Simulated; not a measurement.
An input:

```yaml
crystal:
  lattice:
    - [2.3056014942, 0.0, 0.0]
    - [-1.1528007471, 1.996709465, 0.0]
    - [0.0, 0.0, 7.345982433]
  atoms:
    - { symbol: Be, position: [0.0, 0.0, 1.0] }
    - { symbol: Be, position: [0.0, 0.0, 0.5] }
    - { symbol: Be, position: [0.3333333333, 0.6666666667, 0.25] }
    - { symbol: Be, position: [0.6666666667, 0.3333333333, 0.75] }
hamiltonian:
  xc: pbesol
  pseudopotentials:
    kind: paw
    paw:
      Be: "pseudopotentials/Be.paw"
basis:
  ecutwfc: 420
  fft_grid_basis: typed
kpoints:
  mp_grid: { grid: [18, 18, 5], shift: [0, 0, 0] }
magnetization:
  spin_polarized: false
scf:
  occupations: { method: fermi_dirac, width: 0.1 }
  lower_state_search: "off"
output:
  stress: true
  write_density: true
  write_potential: true
  elf: true
  volumetric_format: npy
```

Output

```
Warning: the record states the generating functional pbe (its physics header spells it `PBE`), which answers neither for hamiltonian.xc's functional nor for the pbesol family's — results may be inconsistent (PPs are generated against a specific XC)
Engine: dft, x86_64-unknown-linux-gnu
Pseudopotentials: kind: paw
Pseudopotential: Be, paw, valence charge 2, recommended cutoff 420 eV (normal) 
Functional definition: PBEsol
  exchange = pbesol_x
  correlation = pbesol_c
Crystal: 4 atoms, lattice volume = 33.818 Å³
Basis set: ecut = 420 eV, 649 PW (Γ)
Bands: 8, of which v1, the nominal top of the filled ones, is band 4 counted from 1 (3 counted from 0)
Symmetry: 24 space group operations
Space group: P63/mmc (ITA 194), of the structure as read, at distance tolerance 3.2e-5 Å
k-points: 111 of 1620
Non-local potential: Be, projectors of the file, l = 0: 2, l = 1: 2, l = 2: 1
PAW form: soft (Blöchl's): semilocal exchange-correlation on the pseudo side does not see the compensation charge
PAW frozen core: Be, regenerated for the run's functional, and the local potential with it (the file was generated under x = pbe(κ = 0.804, μ = 0.2195149727645171), c = pbe(β = 0.06672455060314922))
PAW one-centre angular grid: Be, 110 points (default); XC on 64 Gauss nodes
Initial density: superposition of atomic densities (neutral atoms: chi_scale 0, normalization atom), corrected by the library's trained network
Initial wavefunctions: pseudopotential atomic-orbital guess
Functional: x = pbesol(κ = 0.804, μ = 0.12345679012345678), c = pbesol(β = 0.046)
SCF iter   1: F=—  HF=-361.209482 eV  |F-HF|=—  |Δ(HF+E_count)|=         —  Δρ=1.57e-3  dr2=1.04e-3  ethr=1.77e-3  ⟨swp⟩=5.3  Hψ=6543  notcnv=0
SCF iter   2: F=—  HF=-361.209152 eV  |F-HF|=—  |Δ(HF+E_count)|=   3.30e-4  Δρ=9.34e-4  dr2=3.61e-4  ethr=1.30e-5  ⟨swp⟩=1.2  Hψ=1806  notcnv=0
SCF iter   3: F=—  HF=-361.209003 eV  |F-HF|=—  |Δ(HF+E_count)|=   1.49e-4  Δρ=4.03e-5  dr2=3.90e-7  ethr=4.51e-6  ⟨swp⟩=2.2  Hψ=1220  notcnv=0
SCF iter   4: F=—  HF=-361.209003 eV  |F-HF|=—  |Δ(HF+E_count)|=   5.49e-7  Δρ=3.34e-6  dr2=7.80e-9  ethr=4.88e-9  ⟨swp⟩=2.2  Hψ=1301  notcnv=0
iter 5 did not close the SCF: its close was put off for the readings that it lacked (scf_convergence_deferred on its scf_iter line)
SCF iter   5: F=-361.209003 eV  HF=-361.209003 eV  |F-HF|=1.83e-10  |Δ(HF+E_count)|=   4.63e-9  Δρ=5.12e-7  dr2=2.33e-10  ethr=9.75e-11  ⟨swp⟩=2.0  Hψ=1223  notcnv=0
SCF iter   6: F=-361.209003 eV  HF=-361.209003 eV  |F-HF|=1.14e-13  |Δ(HF+E_count)|=  8.45e-11  Δρ=9.06e-8  dr2=1.32e-12  ethr=2.92e-12  ⟨swp⟩=3.4  Hψ=3473  notcnv=0
SCF 1 converged in 6 iterations: F = -361.209003 eV  dr2 = 1.32e-12
SCF converged after 6 iterations
Free energy (F): -361.209003 eV
Harris-Foulkes:  -361.209003 eV  (|F-HF|=1.14e-13)
Internal energy: -361.197996 eV  (E = F + TS)
E sigma→0 (E₀):  -361.203499 eV
Entropy (-TS):   -0.011007 eV (-2.752 meV/atom)
Fermi energy:    7.703840 eV
--- Per-component energies (eV) ---
  E_band       = 21.214210
  E_kinetic    = 80.979354
  E_local      = 10.257035  (includes V_loc(G=0)·N_el)
  E_nonlocal   = 16.926130
  E_hartree    = 0.120852
  E_xc         = -77.546148
  E_vxc        = -81.983704  (∫ρ·V_xc dr)
  E_paw        = -228.666331  (= ΣΔE_a)
  E_vpaw       = -5.206306  (= ΣTr[D̂ρ^β])
  E_aug_tail   = -0.000003  (compensation charges beyond the density's cutoff)
  E_ewald      = -163.307010
  E_core_change = 0.038125  (= ΣΔE_core)
  E_smearing   = -0.011007  (= −TS)
  E_closure    = 0.000000  (closes the sum)
  Σ components = -361.209003   (vs F -361.209003, Δ=0.00e0)
--- Stress (GPa, compression-positive) ---
       -8.343712       0.000000       0.000000
        0.000000      -8.343712       0.000000
        0.000000       0.000000      -8.443641
  P = ⅓ Tr σ = -8.3770 GPa (-83.770 kbar)
--- Band table (eV; the first three rows and the last of 111) ---
  k-point 0: bands = ["-3.4717", "-1.4132", "-1.3907", "3.1756", "8.2108", "17.3286", "17.3319", "22.9846"]
  k-point 1: bands = ["-3.3887", "-2.1446", "-0.5045", "2.6805", "8.8944", "14.8447", "19.9124", "23.0429"]
  k-point 2: bands = ["-3.1396", "-2.7246", "0.5284", "1.6439", "10.4938", "12.5372", "22.4633", "23.2128"]
  k-point 110: bands = ["5.6324", "5.6324", "6.5339", "6.5555", "7.1018", "7.1018", "9.9403", "9.9403"]
```

Time and hardware: the PBEsol equation of state behind this (4 atoms in its input) took 1.6 s of wall time on 2 threads of Intel Xeon Platinum 8259CL (Skylake/Cascade Lake). The host was shared with other jobs. The program was a development build.
